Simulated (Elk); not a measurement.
**As: how far the settings move the result**

How much does the result for As hang on the settings? Changed: lmaxapw 12, autolinengy True. Methods of the runs shown: Elk.

Program: Elk 11.2.3 with local patches. Level of theory: DFT, PBEsol, all-electron APW+lo, core hole, Dirac cores, scalar-relativistic bands. These are calculated values, not measurements.

**1. The structure to begin with**

The structure is trigonal, space group R-3m (No. 166). The conventional cell has a = 3.898 Å, b = 3.898 Å, c = 10.329 Å, α = 90.00°, β = 90.00°, γ = 120.00°. As (site symmetry 3m) has 3 As at 2.62 Å as nearest neighbours.

Coordinates:

```cif
data_structure
_symmetry_space_group_name_H-M 'R-3m:H'
_symmetry_Int_Tables_number 166
_cell_length_a 3.8976
_cell_length_b 3.8976
_cell_length_c 10.3286
_cell_angle_alpha 90.000
_cell_angle_beta 90.000
_cell_angle_gamma 120.000
_cell_volume 135.88
loop_
_atom_site_label
_atom_site_type_symbol
_atom_site_symmetry_multiplicity
_atom_site_Wyckoff_symbol
_atom_site_fract_x
_atom_site_fract_y
_atom_site_fract_z
_atom_site_occupancy
As1 As 6 c 0.33333 0.66667 0.89867 1
```

The file gives the conventional cell by its symmetry; the runs use the cell typed in the input.

Elk's input and logs are in atomic units (hartree, bohr).

Atoms are numbered in the order of the input: As1, As2.

**2. The reference run**

Input file elk.in:

```
tasks
  0
  10

xctype
  22

rgkmax
  7.0

gmaxvr
  12.0

lmaxapw
  8

lmaxo
  6

lmaxi
  3

nrmtscf
  1.5

nempty
  10

epspot
  1e-06

epsengy
  1e-05

maxscl
  120

lradstp
  4

swidth
  0.003

sppath
  './'

avec
  3.68268025228 -2.12619643499 6.50606844568
  0.00000000000 4.25239286998 6.50606844568
  -3.68268025228 -2.12619643499 6.50606844568

atoms
  2
  'As_h1.in'
  1
  0.232000000000 0.232000000000 0.232000000000   0.000 0.000 0.000
  'As.in'
  1
  0.768000000000 0.768000000000 0.768000000000   0.000 0.000 0.000

ngridk
  8 8 8

wplot
  150 100 1
  -0.45 0.75
```

Input file As_h1.in:

```
 'As_h1'    : spsymb
 'arsenic'                                  : spname
  -33.0000    : spzn
   136573.7220                              : spmass
  0.348155E-06    2.3500    44.7786    500    : rminsp, rmt, rmaxsp, nrmt
  12                                        : nstsp
   1   0   1   2.00000  T    : nsp, lsp, ksp, occsp, spcore
   2   0   1   1.00000  T
   2   1   1   2.00000  T
   2   1   2   4.00000  T
   3   0   1   2.00000  T
   3   1   1   2.00000  T
   3   1   2   4.00000  T
   3   2   2   4.00000  F
   3   2   3   6.00000  F
   4   0   1   2.00000  F
   4   1   1   1.00000  F
   4   1   2   3.00000  F
   1                                        : apword
    0.1500   0  F                           : apwe0, apwdm, apwve
   0                                        : nlx
   5                                        : nlorb
   0   2                                    : lorbl, lorbord
    0.1500   0  F                           : lorbe0, lorbdm, lorbve
    0.1500   1  F
   1   2                                    : lorbl, lorbord
    0.1500   0  F                           : lorbe0, lorbdm, lorbve
    0.1500   1  F
   2   2                                    : lorbl, lorbord
    0.1500   0  F                           : lorbe0, lorbdm, lorbve
    0.1500   1  F
   2   2                                    : lorbl, lorbord
    0.1500   0  F                           : lorbe0, lorbdm, lorbve
   -1.4917   0  T
   0   2                                    : lorbl, lorbord
    0.1500   0  F                           : lorbe0, lorbdm, lorbve
   -0.5401   0  T
```

Input file As.in:

```
 'As'                                       : spsymb
 'arsenic'                                  : spname
  -33.0000                                  : spzn
   136573.7220                              : spmass
  0.348155E-06    2.3500    44.7786    500    : rminsp, rmt, rmaxsp, nrmt
  12                                        : nstsp
   1   0   1   2.00000  T                   : nsp, lsp, ksp, occsp, spcore
   2   0   1   2.00000  T
   2   1   1   2.00000  T
   2   1   2   4.00000  T
   3   0   1   2.00000  T
   3   1   1   2.00000  T
   3   1   2   4.00000  T
   3   2   2   4.00000  F
   3   2   3   6.00000  F
   4   0   1   2.00000  F
   4   1   1   1.00000  F
   4   1   2   2.00000  F
   1                                        : apword
    0.1500   0  F                           : apwe0, apwdm, apwve
   0                                        : nlx
   5                                        : nlorb
   0   2                                    : lorbl, lorbord
    0.1500   0  F                           : lorbe0, lorbdm, lorbve
    0.1500   1  F
   1   2                                    : lorbl, lorbord
    0.1500   0  F                           : lorbe0, lorbdm, lorbve
    0.1500   1  F
   2   2                                    : lorbl, lorbord
    0.1500   0  F                           : lorbe0, lorbdm, lorbve
    0.1500   1  F
   2   2                                    : lorbl, lorbord
    0.1500   0  F                           : lorbe0, lorbdm, lorbve
   -1.4917   0  T
   0   2                                    : lorbl, lorbord
    0.1500   0  F                           : lorbe0, lorbdm, lorbve
   -0.5401   0  T
```

Started as:

```console
> OMP_NUM_THREADS=1 elk
```

**3. With lmaxapw 12, autolinengy True**

elk.in: that of step 2 with these lines changed.

```diff
@@ -2,3 +2,2 @@
   0
-  10
 
@@ -14,3 +13,3 @@
 lmaxapw
-  8
+  12
 
@@ -43,2 +42,5 @@
 
+autolinengy
+  .true.
+
 sppath
@@ -62,5 +64 @@
   8 8 8
-
-wplot
-  150 100 1
-  -0.45 0.75
```

As_h1.in is that of step 2.

As.in is that of step 2.

(Steps that only read results are left out.)

Before running it: what results should come out? Wanted: change of total energy; largest change of a sphere charge; gap.

As calculated:

| quantity | value |
| --- | --- |
| change of total energy | -0.5 meV/atom |
| largest change of a sphere charge | 0.001 e |
| gap | none → none |

What this shows: The total energy moves by -0.5 meV/atom. Sphere charges move by at most 0.001 e. More than one setting changed, so the shift can have more than one cause.

Time and hardware: of two timed runs behind this (inputs of 2 atoms), the shorter took 38 s of wall time and the longer 45 s, on one thread of Intel Xeon Platinum 8488C (Sapphire Rapids). The hosts were shared, so the times are rough.
